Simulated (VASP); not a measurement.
# MgSe (F-43m) in VASP: further runs

One crystal, MgSe, is run at these levels: r2SCAN, PBE; tasks: single point, relaxation of cell and atoms.

All numbers are computed with VASP 6.6.1; they aren't measurements. Logs are shortened: lines on timing, memory, paths and dates and some standing lists are left out, and cuts for length are marked.

## 1. Starting point

Symmetry: F-43m, No. 216, cubic system. Conventional cell: a = 5.992 Å, b = 5.992 Å, c = 5.992 Å, α = 90.00°, β = 90.00°, γ = 90.00°. Around Mg (site symmetry -43m) lie 4 Se at 2.59 Å. Around Se (site symmetry -43m) lie 4 Mg at 2.59 Å.

The cell was built by a generator and needn't be a form met in nature.

## 2. Single point, r2SCAN

The input, INCAR:

```
PREC = Accurate
ENCUT = 520
EDIFF = 1E-6
ISMEAR = 0
SIGMA = 0.03
LREAL = False
LASPH = True
NELM = 150
ALGO = Normal
ISIF = 2
LWAVE = False
LCHARG = False
METAGGA = R2SCAN
LMIXTAU = True
```

The input, KPOINTS:

```
Automatic mesh
0
Gamma
  7 7 7
```

The input, POSCAR:

```
MgSe                                    
1.0
    0.0000000000      2.9961695843      2.9961695843
    2.9961695843      0.0000000000      2.9961695843
    2.9961695843      2.9961695843      0.0000000000
  Mg              Se            
     1     1
Direct
     0.0000000000000000    0.0000000000000000    0.0000000000000000
     0.2500000000000000    0.2500000000000000    0.2500000000000000
```

Potentials or basis: VASP PAW PBE potentials, release 64 (Mg, Se).

On the command line:

```
$ cat potpaw_PBE.64/Mg/POTCAR potpaw_PBE.64/Se/POTCAR > POTCAR
$ mpirun -np 1 vasp_std > vasp.out
```

OUTCAR:

```text
PREC = Accurate
   ENCUT = 520
   EDIFF = 1E-6
   ISMEAR = 0
   LREAL = False
   LASPH = True
   NELM = 150
   ISIF = 2
   METAGGA = R2SCAN

 ion  position               nearest neighbor table
   1  0.000  0.000  0.000-   2 2.59   2 2.59   2 2.59   2 2.59
   2  0.250  0.250  0.250-   1 2.59   1 2.59   1 2.59   1 2.59

  LATTYP: Found a face centered cubic cell.
 ALAT       =     5.9923391686

  Lattice vectors:

 A1 = (   0.0000000000,   2.9961695843,   2.9961695843)
 A2 = (   2.9961695843,   0.0000000000,   2.9961695843)
 A3 = (   2.9961695843,   2.9961695843,   0.0000000000)

Analysis of symmetry for initial positions (statically):
=====================================================================
 Subroutine PRICEL returns:
 Original cell was already a primitive cell.

 Routine SETGRP: Setting up the symmetry group for a
 face centered cubic supercell.

 Subroutine GETGRP returns: Found 24 space group operations
 (whereof 24 operations were pure point group operations)
 out of a pool of 48 trial point group operations.

The static configuration has the point symmetry T_d .

Analysis of symmetry for dynamics (positions and initial velocities):
=====================================================================
 Subroutine PRICEL returns:
 Original cell was already a primitive cell.

 Routine SETGRP: Setting up the symmetry group for a
 face centered cubic supercell.

 Subroutine GETGRP returns: Found 24 space group operations
 (whereof 24 operations were pure point group operations)
 out of a pool of 48 trial point group operations.

The dynamic configuration has the point symmetry T_d .

 Subroutine INISYM returns: Found 24 space group operations
 (whereof 24 operations are pure point group operations),
 and found     1 'primitive' translations

----------------------------------------------------------------------------------------

                                     Primitive cell

  volume of cell :      53.7934

  direct lattice vectors                    reciprocal lattice vectors
     0.000000000  2.996169584  2.996169584    -0.166879740  0.166879740  0.166879740
     2.996169584  0.000000000  2.996169584     0.166879740 -0.166879740  0.166879740
     2.996169584  2.996169584  0.000000000     0.166879740  0.166879740 -0.166879740

  length of vectors
     4.237223661  4.237223661  4.237223661     0.289044188  0.289044188  0.289044188

  position of ions in fractional coordinates (direct lattice)
[... 77 lines left out ...]
   NSW    =      0    number of steps for IOM
   IBRION =     -1    ionic relax: 0-MD 1-quasi-New 2-CG
   NFREE  =      0    steps in history (QN), initial steepest desc. (CG)
   ISIF   =      2    stress and relaxation
   ISYM   =      2    0-nonsym 1-usesym 2-fastsym
   POTIM  = 0.5000    time-step for ionic-motion
   TEBEG  =    0.0;   TEEND  =   0.0 temperature during run
   PSTRESS=    0.0 pullay stress
   NELECT =       8.0000    total number of electrons
   NUPDOWN=      -1.0000    fix difference up-down
   EMIN   =  10.00;   EMAX   =-10.00  energy-range for DOS
   EFERMI =   0.00;   METHOD = LEGACY
   ISMEAR =     0;   SIGMA  =   0.03  broadening in eV -4-tet -1-fermi 0-gaus
   EFERMI_NEDOS =   21; number of points for ismear=-14 and -15
   IALGO  =     38    algorithm
   IMIX   =      4    mixing-type and parameters
     AMIX     =   0.40;   BMIX     =  1.00
     AMIX_MAG =   1.60;   BMIX_MAG =  1.00
  volume/ion in A,a.u.               =      26.90       181.51
  Fermi-wavevector in a.u.,A,eV,Ry     =   0.867351  1.639057 10.235643  0.752299
  Thomas-Fermi vector in A             =   1.985873
   LORBIT       =      0    0 simple, 1 ext, 2 COOP (PROOUT), +10 PAW based schemes
   METAGGA = R2SCAN    functional components
   LHFCALC =     F    Hartree Fock is set to
   AEXX    =    0.0000 exact exchange contribution
   IVDW    =     0    specifies the selected vdW correction
   LEPSILON=     F    determine dielectric tensor
   LRPA    =     F    only Hartree local field effects (RPA)
 non-spin polarized calculation
 Gauss-broadening in eV      SIGMA  =   0.03
  energy-cutoff  :      520.00
  volume of cell :       53.79
 maximum number of plane-waves:      1464
   NGX = 15   NGY = 15   NGZ = 15

 number of electron       8.0000000 magnetization

 Free energy of the ion-electron system (eV)
  ---------------------------------------------------
  ext. energy  EPLUGINS =         0.00000000
  ---------------------------------------------------
  free energy    TOTEN  =       -21.39253316 eV

  energy without entropy =      -21.39253316  energy(sigma->0) =      -21.39253316

 E-fermi :   0.3838     XC(G=0):  -8.4483

 val. band max:        0.2276582824   @ k =   0.0000   0.0000   0.0000
 cond. band min:       3.4398664284   @ k =   0.0000   0.0000   0.0000
 fundamental gap:      3.2122081460
 Fermi energy:         0.3837517315

 k-point     1 :       0.0000    0.0000    0.0000
  band No.  band energies     occupation
      1     -11.7010      2.00000
      2       0.2277      2.00000
      3       0.2277      2.00000
      4       0.2277      2.00000
      5       3.4399      0.00000
      6       7.9335      0.00000
      7       7.9335      0.00000
      8       7.9335      0.00000
[... 199 lines left out ...]
 k-point    20 :      -0.2857    0.4286    0.1429
  band No.  band energies     occupation
      1     -10.9832      2.00000
      2      -2.2041      2.00000
      3      -1.6862      2.00000
      4      -0.8681      2.00000
      5       5.6978      0.00000
      6       7.5322      0.00000
      7       8.7646      0.00000
      8       9.0970      0.00000

------------------------ aborting loop because EDIFF is reached ----------------------------------------

  FORCE on cell =-STRESS in cart. coord.  units (eV):
  Direction    XX          YY          ZZ          XY          YZ          ZX
  --------------------------------------------------------------------------------------
  -------------------------------------------------------------------------------------
  Total       -0.4299252     -0.4299252     -0.4299252      0.0000000      0.0000000     -0.0000000
  in kB      -12.8048436    -12.8048436    -12.8048436      0.0000000      0.0000000     -0.0000000
  external PRESSURE =     -12.8048436 kB  Pullay stress =       0.0000000 kB

 VOLUME and BASIS-vectors are now :
 -----------------------------------------------------------------------------
  energy-cutoff  :      520.00
  volume of cell :       53.79
      direct lattice vectors                 reciprocal lattice vectors
     0.000000000  2.996169584  2.996169584    -0.166879740  0.166879740  0.166879740
     2.996169584  0.000000000  2.996169584     0.166879740 -0.166879740  0.166879740
     2.996169584  2.996169584  0.000000000     0.166879740  0.166879740 -0.166879740

 POSITION                                       TOTAL-FORCE (eV/Angst)
 -----------------------------------------------------------------------------------
      0.00000      0.00000      0.00000        -0.000000     -0.000000     -0.000000
      1.49808      1.49808      1.49808         0.000000      0.000000      0.000000
 -----------------------------------------------------------------------------------
    total drift:                                0.000002      0.000002      0.000002

  FREE ENERGIE OF THE ION-ELECTRON SYSTEM (eV)
  ---------------------------------------------------
  free  energy   TOTEN  =       -21.3925331590 eV

  energy  without entropy=      -21.3925331590  energy(sigma->0) =      -21.39253316
```

stdout:

```text
POSCAR found type information on POSCAR MgSe
 POSCAR found :  2 types and       2 ions
 scaLAPACK will be used
 -----------------------------------------------------------------------------
|                                                                             |
|                                                                             |
|     You enforced a specific xc type in the INCAR file but a different       |
|     I HOPE YOU KNOW WHAT YOU ARE DOING!                                     |
|                                                                             |
 -----------------------------------------------------------------------------

 LDA part: xc-table for (None), standard interpolation
 POSCAR, INCAR and KPOINTS ok, starting setup
 FFT: planning ... GRIDC
 FFT: planning ... GRID_SOFT
 FFT: planning ... GRID
 WAVECAR not read
 entering main loop
```

Wall time 37 s (1 thread of AMD EPYC 9R45 (Zen 5), shared host); peak memory 0.16 GiB.

Results:

* Free energy: -21.3925 eV
* Pressure: -1.3 GPa
* Band gap on the k mesh: 3.21 eV, direct

Caveat: the PAW data sets were made with another functional, which shifts forces and pressure a little. r2SCAN opens gaps a little over a GGA but as a rule still falls short of measured ones.

## 3. Relaxation of cell and atoms, PBE

This run uses another cell than the first one, of 20.91 Å³/atom, 0.777 times its volume.

The input, INCAR:

```
SYSTEM = MgSe
  PREC = Accurate
  ENCUT = 520
  EDIFF = 1E-6
  ISMEAR = 0
  SIGMA = 0.03
  LREAL = .False.
  LASPH = .True.
  NELM = 120
  ALGO = Normal
  ISIF = 3
  LWAVE = .False.
  LCHARG = .False.
  GGA = PE
  IBRION = 2
  NSW = 90
  EDIFFG = -0.01
```

The input, KPOINTS:

```
regular mesh
0
Gamma
  8 8 8
  0 0 0
```

The input, POSCAR:

```
MgSe
1.0
    0.0000000000      2.7550000000      2.7550000000
    2.7550000000      0.0000000000      2.7550000000
    2.7550000000      2.7550000000      0.0000000000
Mg Se
1 1
Direct
    0.5000000000      0.5000000000      0.5000000000
    0.0000000000      0.0000000000      0.0000000000
```

Potentials or basis: VASP PAW PBE potentials, release 64 (Mg, Se).

On the command line:

```
$ cat potpaw_PBE.64/Mg/POTCAR potpaw_PBE.64/Se/POTCAR > POTCAR
$ mpirun -np 1 vasp_std > vasp.out
```

Wall time 9.3 s (1 thread of AMD EPYC 9R45 (Zen 5), shared host); peak memory 0.14 GiB.

The run converged. Its results:

```
Free energy                            : -7.4904 eV
Relaxed volume                         : 20.84 Å³/atom
Relaxed cell                           : a = 3.892 Å, b = 3.892 Å, c = 3.892 Å, α = 60.00°, β = 60.00°, γ = 60.00°
Space group after relaxing (to 0.05 Å) : Fm-3m (No. 225)
Energy gained by relaxing              : 0.0 meV/atom
Ionic steps                            : 2
Pressure after relaxing                : 0.0 GPa
Band gap on the k mesh                 : 1.75 eV, indirect (least direct gap 2.41 eV)
```

Final structure:
```
Mg Se
1.0
     0.00000    2.75193    2.75193
     2.75193    0.00000    2.75193
     2.75193    2.75193    0.00000
Mg Se
1 1
Direct
  0.50000 0.50000 0.50000
  0.00000 0.00000 0.00000
```

Levels at points of the mesh, in eV from the valence-band top:
| k point | band 1 | band 2 | band 3 | band 4 | band 5 | band 6 | band 7 | band 8 |
| --- | --- | --- | --- | --- | --- | --- | --- | --- |
| (0.00, 0.00, 0.00) | -12.79 | 0.00 | 0.00 | 0.00 | 2.41 | 7.42 | 7.42 | 7.42 |
| (0.50, 0.00, 0.00) | -11.73 | -4.80 | -0.55 | -0.55 | 3.79 | 6.06 | 6.06 | 8.40 |
| (0.50, 0.50, 0.00) | -11.43 | -4.11 | -1.72 | -1.72 | 1.75 | 4.04 | 11.47 | 11.92 |

## 4. Relaxation of cell and atoms, PBE

This run uses another cell than the first one, of 20.84 Å³/atom, 0.775 times its volume.

INCAR: that of step 3 with these lines changed.

```diff
@@ -3,3 +3,3 @@
   ENCUT = 520
-  EDIFF = 1E-6
+  EDIFF = 1E-7
   ISMEAR = 0
@@ -15,3 +15,4 @@
   IBRION = 2
-  NSW = 90
-  EDIFFG = -0.01
+  NSW = 60
+  EDIFFG = -0.005
+  POTIM = 0.3
```

KPOINTS is that of step 3.

The input, POSCAR:

```
MgSe                                    
1.0
   -0.0000000000      2.7519322251      2.7519322251
    2.7519322251      0.0000000000      2.7519322251
    2.7519322251      2.7519322251     -0.0000000000
  Mg              Se            
     1     1
Direct
     0.5000000000000000    0.5000000000000000    0.5000000000000000
     0.0000000000000000    0.0000000000000000    1.0000000000000000
```

On the command line:

```
$ cat potpaw_PBE.64/Mg/POTCAR potpaw_PBE.64/Se/POTCAR > POTCAR
$ mpirun -np 1 vasp_std > vasp.out
```

Wall time 7.4 s (1 thread of AMD EPYC 9R45 (Zen 5), shared host); peak memory 0.14 GiB.

It converged, with:

| Quantity | Value |
| --- | --- |
| Free energy | -7.4904 eV |
| Pressure after relaxing | 0.0 GPa |
| Band gap on the k mesh | 1.75 eV, indirect (least direct gap 2.41 eV) |

Final structure:
```
Mg Se
1.0
     0.00000    2.75193    2.75193
     2.75193    0.00000    2.75193
     2.75193    2.75193    0.00000
Mg Se
1 1
Direct
  0.50000 0.50000 0.50000
  0.00000 0.00000 0.00000
```

Levels at points of the mesh, in eV from the valence-band top:
| k point | band 1 | band 2 | band 3 | band 4 | band 5 | band 6 | band 7 | band 8 |
| --- | --- | --- | --- | --- | --- | --- | --- | --- |
| (0.00, 0.00, 0.00) | -12.79 | 0.00 | 0.00 | 0.00 | 2.41 | 7.42 | 7.42 | 7.42 |
| (0.50, 0.00, 0.00) | -11.73 | -4.80 | -0.55 | -0.55 | 3.79 | 6.06 | 6.06 | 8.40 |
| (0.50, 0.50, 0.00) | -11.43 | -4.11 | -1.72 | -1.72 | 1.75 | 4.04 | 11.47 | 11.92 |

Caveat: the relaxation stopped at its first step, so nothing moved. A k mesh can miss the band edges.

## 5. Single point, r2SCAN

This run uses another cell than the first one, of 20.84 Å³/atom, 0.775 times its volume.

The input, INCAR:

```
PREC = Accurate
ENCUT = 520
EDIFF = 1E-6
ISMEAR = 0
SIGMA = 0.03
LREAL = False
LASPH = True
NELM = 150
ALGO = Normal
ISIF = 2
LWAVE = False
LCHARG = False
METAGGA = R2SCAN
LMIXTAU = True
```

The input, KPOINTS:

```
Automatic mesh
0
Gamma
  8 8 8
```

The input, POSCAR:

```
MgSe                                    
1.0
    0.0000000000      2.7519322251      2.7519322251
    2.7519322251      0.0000000000      2.7519322251
    2.7519322251      2.7519322251      0.0000000000
  Mg              Se            
     1     1
Direct
     0.5000000000000000    0.5000000000000000    0.5000000000000000
     0.0000000000000000    0.0000000000000000    0.0000000000000000
```

On the command line:

```
$ cat potpaw_PBE.64/Mg/POTCAR potpaw_PBE.64/Se/POTCAR > POTCAR
$ mpirun -np 1 vasp_std > vasp.out
```

It took 34 s on 1 thread of AMD EPYC 9R45 (Zen 5), shared host; peak memory 0.14 GiB.

The run converged. Its results:

```yaml
Free_energy: -21.3760 eV
Pressure: -1.4 GPa
Band_gap_on_the_k_mesh: 2.41 eV, indirect (least direct gap 3.29 eV)
```

Levels at points of the mesh, in eV from the valence-band top:
```csv
k point,band 1,band 2,band 3,band 4,band 5,band 6,band 7,band 8
"(0.00, 0.00, 0.00)",-13.22,0.00,0.00,0.00,3.29,8.03,8.03,8.03
"(0.50, 0.00, 0.00)",-12.13,-4.82,-0.58,-0.58,4.48,6.67,6.67,9.43
"(0.50, 0.50, 0.00)",-11.82,-4.17,-1.75,-1.75,2.41,4.61,12.56,13.01
```

Caveat: the PAW data sets were made with another functional, which shifts forces and pressure a little.

## 6. The runs side by side

| task | level | cell | k mesh | gap on the mesh (eV) | pressure (GPa) |
| --- | --- | --- | --- | --- | --- |
| single point | r2SCAN | F-43m, 26.9 Å³/atom | 7 × 7 × 7 | 3.21 | -1.3 |
| relaxation of cell and atoms | PBE | relaxed | 8 × 8 × 8 | 1.75 | 0.0 |
| single point | r2SCAN | Fm-3m, 20.84 Å³/atom | 8 × 8 × 8 | 2.41 | -1.4 |

Alike in all rows: potentials or basis VASP PAW PBE potentials, release 64 (Mg, Se); no spin polarisation; cutoff (eV) 520; smearing gaussian 0.03 eV.

Caveats: the PAW data sets were made with another functional, which shifts forces and pressure a little (some runs); the relaxation stopped at its first step, so nothing moved (some runs).

Total energies depend on the potentials used, so only differences within one code and one set of settings carry meaning.
